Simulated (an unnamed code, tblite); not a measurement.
MgHgO$_{2}$: GFN2-xTB, run from Python

These are simulated results from tblite 0.8.0, not measurements. The cell was built from a prototype and was relaxed with r2SCAN in plane waves (unnamed code). It may be hypothetical. All runs are without spin polarisation.

Space group P-4m2 (No. 115), tetragonal; a = 3.388 Å, c = 5.039 Å in the conventional setting, 14.46 Å³ an atom. Mg is surrounded by 4 O at 1.98 Å; O is surrounded by 2 Mg at 1.98 Å and 2 Hg at 2.26 Å; Hg is surrounded by 4 O at 2.26 Å.

tblite solves periodic systems at the zone centre alone, so the script builds a cluster of 3×3×2 conventional cells (72 atoms), which folds in a coarse mesh of k points.

The script, run.py:

```python
import json
from ase import Atoms
from ase.build import make_supercell
from ase.units import Bohr, GPa, Hartree
from tblite.interface import Calculator

atoms = Atoms(['Mg', 'O', 'Hg', 'O'],
              cell=[[3.3878496, 0.0, 0.0], [0.0, 3.3878496, 0.0], [0.0, 0.0, 5.03949736]],
              scaled_positions=[[0.0, 0.0, 0.0], [0.0, 0.5, 0.202317247], [0.5, 0.5, 0.5], [0.5, 0.0, 0.797682753]],
              pbc=True)
cluster = make_supercell(atoms, [[3, 0, 0], [0, 3, 0], [0, 0, 2]])
calc = Calculator('GFN2-xTB', cluster.numbers, cluster.positions / Bohr, lattice=cluster.cell[:] / Bohr, periodic=cluster.pbc)
calc.set('temperature', 0.02 / Hartree)
calc.set('max-iter', 150)
res = calc.singlepoint()
levels = res.get('orbital-energies') * Hartree
nv = round(res.get('orbital-occupations').sum() / 2)
cells = len(cluster) // len(atoms)
out = {'energy_per_cell': res.get('energy') * Hartree / cells, 'homo': levels[nv - 1], 'lumo': levels[nv],
       'stress': (-res.get('virial') * Hartree / cluster.get_volume() / GPa).tolist(), 'charges': res.get('charges')[:len(atoms)].tolist(), 'electrons': 2 * nv / cells}
json.dump(out, open('results.json', 'w'))
for key, value in out.items():
    print(key, value)
```

Command: `python run.py`.

The log:

```
------------------------------------------------------------
  cycle        total energy    energy error   density error
------------------------------------------------------------
      1     -161.0530407504  -1.6125778E+02   4.9907789E-01
      2     -170.6388926720  -9.5858519E+00   2.6373584E-01
      3     -171.5704890533  -9.3159638E-01   2.7804503E-01
      4     -172.9642881946  -1.3937991E+00   1.6899524E-01
      5     -172.3233809927   6.4090720E-01   1.3773169E-01
      6     -173.0755562965  -7.5217530E-01   1.0238727E-01
      7     -171.0648318598   2.0107244E+00   2.3536003E-01
      8     -172.0227146504  -9.5788279E-01   1.0422927E-01
      9     -172.6912295937  -6.6851494E-01   6.4551584E-02
     10     -172.8355744101  -1.4434482E-01   6.5109283E-02
     11     -172.9009650669  -6.5390657E-02   5.8684064E-02
     12     -172.9735296633  -7.2564596E-02   5.0242929E-02
     13     -172.9968165430  -2.3286880E-02   4.5184808E-02
     14     -173.0144626702  -1.7646127E-02   4.0823018E-02
     15     -173.0824453245  -6.7982654E-02   2.5953107E-02
     16     -173.1077378159  -2.5292491E-02   1.9105261E-02
     17     -173.1262276752  -1.8489859E-02   1.1024573E-02
     18     -173.1343801860  -8.1525108E-03   7.9835317E-03
     19     -173.1323799789   2.0002071E-03   7.8840442E-03
     20     -173.1324981862  -1.1820730E-04   7.2212767E-03
     21     -173.1333211039  -8.2291770E-04   5.6957052E-03
     22     -173.1345114952  -1.1903913E-03   2.2591528E-03
     23     -173.1345024072   9.0880181E-06   2.6496601E-03
     24     -173.1345560755  -5.3668336E-05   2.4509622E-03
     25     -173.1346465694  -9.0493917E-05   2.2742837E-03
     26     -173.1346569337  -1.0364258E-05   2.2419240E-03
     27     -173.1345349361   1.2199759E-04   2.5821797E-03
     28     -173.1346327156  -9.7779474E-05   2.4250309E-03
     29     -173.1346705726  -3.7856993E-05   2.2551528E-03
     30     -173.1347440515  -7.3478973E-05   2.0034033E-03
     31     -173.1348420513  -9.7999800E-05   1.6586070E-03
     32     -173.1348737587  -3.1707374E-05   1.5078708E-03
     33     -173.1349462655  -7.2506788E-05   1.1253229E-03
     34     -173.1350019348  -5.5669304E-05   7.2830035E-04
     35     -173.1350078261  -5.8912971E-06   6.3682550E-04
     36     -173.1350168367  -9.0105928E-06   5.4631464E-04
     37     -173.1350221227  -5.2860500E-06   5.0093455E-04
     38     -173.1350242720  -2.1493059E-06   4.7990027E-04
     39     -173.1350247143  -4.4222872E-07   4.7561261E-04
     40     -173.1350251105  -3.9626204E-07   4.6860322E-04
     41     -173.1350289442  -3.8337021E-06   4.2183796E-04
     42     -173.1350300705  -1.1263130E-06   4.1597407E-04
     43     -173.1350302379  -1.6735061E-07   4.2102270E-04
     44     -173.1350220069   8.2310262E-06   4.9409840E-04
     45     -173.1350163718   5.6350503E-06   5.6313633E-04
     46     -173.1350184409  -2.0690467E-06   5.6010555E-04
     47     -173.1350233871  -4.9462625E-06   5.2527056E-04
     48     -173.1350225290   8.5816737E-07   5.3699098E-04
     49     -173.1350226004  -7.1402923E-08   5.5208656E-04
     50     -173.1350232066  -6.0624771E-07   5.8185062E-04
     51     -173.1350259010  -2.6943897E-06   6.0199724E-04
     52     -173.1350258906   1.0453022E-08   6.6556837E-04
     53     -173.1350251738   7.1678147E-07   6.8798761E-04
     54     -173.1350240130   1.1607949E-06   6.8027587E-04
     55     -173.1350235983   4.1471722E-07   6.3315816E-04
     56     -173.1350314266  -7.8283504E-06   4.9443258E-04
     57     -173.1350356339  -4.2072909E-06   4.0162593E-04
     58     -173.1350381668  -2.5328722E-06   3.1159041E-04
     59     -173.1350404791  -2.3123081E-06   2.6560638E-04
     60     -173.1350434442  -2.9651335E-06   1.8868286E-04
     61     -173.1350442335  -7.8928122E-07   1.6280362E-04
     62     -173.1350442987  -6.5247093E-08   1.5960009E-04
     63     -173.1350444381  -1.3933848E-07   1.5512448E-04
     64     -173.1350451600  -7.2188794E-07   1.1635163E-04
     65     -173.1350457016  -5.4162385E-07   7.4553790E-05
     66     -173.1350459126  -2.1105816E-07   4.7270842E-05
     67     -173.1350459413  -2.8698679E-08   4.1350216E-05
     68     -173.1350459539  -1.2531274E-08   3.7700637E-05
     69     -173.1350459942  -4.0272369E-08   2.6379978E-05
     70     -173.1350460083  -1.4128432E-08   2.1852659E-05
     71     -173.1350460071   1.1481518E-09   2.2316302E-05
     72     -173.1350460075  -4.1094950E-10   2.2160964E-05
     73     -173.1350460033   4.2734598E-09   2.3647896E-05
     74     -173.1350459970   6.2279355E-09   2.5356732E-05
     75     -173.1350460045  -7.4996649E-09   2.3083472E-05
     76     -173.1350460079  -3.3356571E-09   2.2116126E-05
     77     -173.1350460045   3.3929837E-09   2.3081617E-05
     78     -173.1350460057  -1.1877148E-09   2.3350360E-05
     79     -173.1350460211  -1.5468544E-08   1.9071638E-05
------------------------------------------------------------

energy_per_cell -261.7358095348793
homo -12.825504004902308
lumo -12.780463467031526
stress [[-10.736383766417436, -1.545589921332622e-06, -2.7841247497141212e-06], [-1.5455899213424527e-06, -10.736376598563394, -2.8250861434359773e-06], [-2.7841247499196576e-06, -2.8250861433851765e-06, -10.594075960821575]]
charges [0.38302842693742845, -0.45389705443535333, 0.5248178687266581, -0.453985480790974]
electrons 16.0
```

The cycle table is in hartree for the whole cluster, and the lines after it are in eV (the energy for one cell). The printed stress is in GPa and positive in compression, and the pressure is its mean diagonal.

GFN2-xTB gives a gap of 0.05 eV. On the same cell, plane-wave PBE (unnamed code, 8×8×6 k points and the special points) gives a level spacing of 0.02 eV, too small to call a gap and r2SCAN a gap of 0.31 eV; on shared hosts these took about 9.9 and 26 core-seconds on the 4-atom cell. Spin-orbit coupling, left out in all these runs, can cut or reorder the gap by tenths of an eV, up to about 1 eV with Pb or Bi.

The same script was run on cells scaled at fixed shape and fractional coordinates:

```csv
volume (Å³/atom),energy (meV/atom),"pressure (GPa, positive in compression)",gap (eV)
12.73,-98.6,-11.02,0.38
13.59,-38.2,-11.27,0.18
14.46,0.0,-10.69,0.05
15.33,59.8,-10.95,0.00
16.20,118.9,-10.96,0.00
```

The minimum lies beyond the smallest of these volumes.

xTB was fitted mostly to molecules, and a small cluster samples few k points, so gaps, pressures and kinks along a curve can be far from a solid's.

Spin-orbit coupling is left out; in compounds of Pb, Bi, Tl or Hg it can lower a gap by up to about 1 eV, split its edges or invert the bands.
